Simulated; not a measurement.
A one-shot G0W0 calculation of antifluorite Ca₂Si with a plane-wave code, at the level G0W0@LDA with 345 empty bands, a screening cutoff of 140 eV and a 4×4×4 mesh. The geometry is the r2SCAN minimum.

Input (YAML):
```yaml
crystal:
  lattice:
    - [0.0, 3.579713833, 3.579713833]
    - [3.579713833, 0.0, 3.579713833]
    - [3.579713833, 3.579713833, 0.0]
  atoms:
    - { symbol: Si, position: [0.0, 0.0, 0.0] }
    - { symbol: Ca, position: [0.25, 0.25, 0.25] }
    - { symbol: Ca, position: [0.75, 0.75, 0.75] }
kpoints:
  mp_grid: { grid: [4, 4, 4] }
hamiltonian:
  xc: lda
scf:
  occupations: { method: fixed }
gw:
  n_empty_bands: 345
  ecut_chi: 140
  qp_bands: [v2, c2]
  qp_kpoints: band_edges
  screening: { model: contour_deformation }
```

Run as `dft run input.yaml --threads 2 --pin off --max-ram 3686MiB --backend cpu --events-out ev --progress --plain --runs-dir out`. It took 98 s on 2 threads of Arm Neoverse V1 (shared host), load about 0.5 per core; peak host memory 0.68 GiB.

Output, abridged:
```
Functional definition: SPW92
Crystal: 3 atoms, lattice volume = 91.743 Å³
Basis set: ecut = 420 eV, 1807 PW (Γ)
Bands: 16, of which v1, the nominal top of the filled ones, is band 12 counted from 1 (11 counted from 0)
Symmetry: 48 space group operations
Space group: Fm-3m (ITA 225)
k-points: 8 of 64
SCF converged after 6 iterations
Free energy (F): -4155.267005 eV
Fermi energy:    4.917783 eV
--- G₀W₀: contour deformation, 8 samples at zero and on the imaginary axis and 2 off it, 64 q-points, 345 empty bands' worth ---
    ik  band        ε_KS         Σx   Σc(E_QP)       V_xc       Z   E_QP_lin       E_QP  E_QP is
     0    11      4.5160   -12.2172     0.8458   -11.2735  0.6479     4.4170     4.4181  root
     0    12      4.5160   -12.2172     0.8458   -11.2735  0.6479     4.4170     4.4181  root
     0    13      6.5735    -5.9039    -3.6561    -9.6282  0.6883     6.6423     6.6418  root
     0    14      6.6739    -6.1781    -5.2230   -12.2972  0.6605     7.5253     7.5700  root
     1    11      4.6752   -12.3550     0.8231   -11.4009  0.6544     4.5422     4.5442  root
     1    12      4.6752   -12.3550     0.8231   -11.4009  0.6544     4.5422     4.5442  root
     1    13      6.8691    -6.0428    -5.1627   -12.0066  0.6553     7.6343     7.6702  root
     1    14      6.8691    -6.0428    -5.1627   -12.0066  0.6553     7.6343     7.6702  root
     2    11      4.8404   -12.5298     0.8328   -11.5213  0.6595     4.6611     4.6647  root
     2    12      4.8404   -12.5298     0.8328   -11.5213  0.6595     4.6611     4.6647  root
     2    13      7.2563    -5.7905    -5.0024   -11.4040  0.6522     7.8536     7.8675  root
     2    14      7.2563    -5.7905    -5.0024   -11.4040  0.6522     7.8536     7.8675  root
     3    11      4.7205   -12.4123     0.9413   -11.2669  0.6567     4.5109     4.5163  root
     3    12      4.7205   -12.4123     0.9413   -11.2669  0.6567     4.5109     4.5163  root
     3    13      6.3455    -5.5578    -4.4149   -10.3981  0.6820     6.8229     6.7709  root ?
     3    14      7.0074    -6.2649    -5.5477   -12.7532  0.6504     7.9060     7.9480  root
     4    11      4.2810   -12.0787     1.1626   -10.6730  0.6349     4.0260     4.0380  root
     4    12      4.8735   -12.5561     0.9477   -11.3589  0.6612     4.6154     4.6239  root
     4    13      6.1157    -5.2993    -4.1242    -9.7788  0.6779     6.4959     6.4711  root
     4    14      7.3341    -6.7009    -4.9650   -12.3619  0.6590     8.0123     8.0300  root
     5    11      4.1858   -12.2170     1.2622   -10.7207  0.6247     3.9393     3.9518  root
     5    12      4.8264   -12.4874     0.7954   -11.5261  0.6591     4.6574     4.6606  root
     5    13      6.5801    -5.5223    -4.6888   -10.7300  0.6637     7.1196     7.0989  root ?
     5    14      7.2563    -5.8040    -5.0683   -11.5383  0.6624     7.9089     7.9223  root
     6    11      4.9178   -12.6175     1.0772   -11.2190  0.6631     4.5794     4.5964  root
     6    12      4.9178   -12.6175     1.0772   -11.2190  0.6631     4.5794     4.5964  root
     6    13      5.4093    -4.9290    -3.5357    -8.7024  0.6895     5.6538     5.6470  root
     6    14      6.4793    -6.1040    -4.5651   -11.2550  0.6799     7.0688     7.0653  root
     7    11      3.6913   -12.0626     1.4296   -10.3810  0.6237     3.4899     3.4393  root
     7    12      4.6033   -11.4544     1.0433   -10.0762  0.6593     4.2473     4.2685  root
     7    13      6.0006    -6.2288    -3.9406   -10.5566  0.6750     6.4142     6.3877  root
     7    14      7.4115    -6.7045    -5.3822   -12.9254  0.6517     8.2211     8.2501  root
```

The points are ik 0 = (0, 0, 0) (Γ), ik 1 = (0, 0, 1/4), ik 2 = (0, 0, -1/2), ik 3 = (0, 1/4, 1/4), ik 4 = (0, 1/4, -1/2), ik 5 = (0, 1/4, -1/4), ik 6 = (0, -1/2, -1/2), ik 7 = (1/4, -1/2, -1/4); band 12 is the last filled one.

G0W0 moves the gap on the mesh from 0.49 eV (LDA) to 0.98 eV (k = (0, 0, -1/2) to k = (0, -1/2, -1/2)). Renormalisation factors Z lie between 0.62 and 0.69. No extrapolation in bands, cutoff or mesh was made for G0W0.

All values are calculated for a non-magnetic cell, which may be hypothetical.

For so narrow a gap this mesh doesn't settle the screening, and the bands and cutoff are finite.
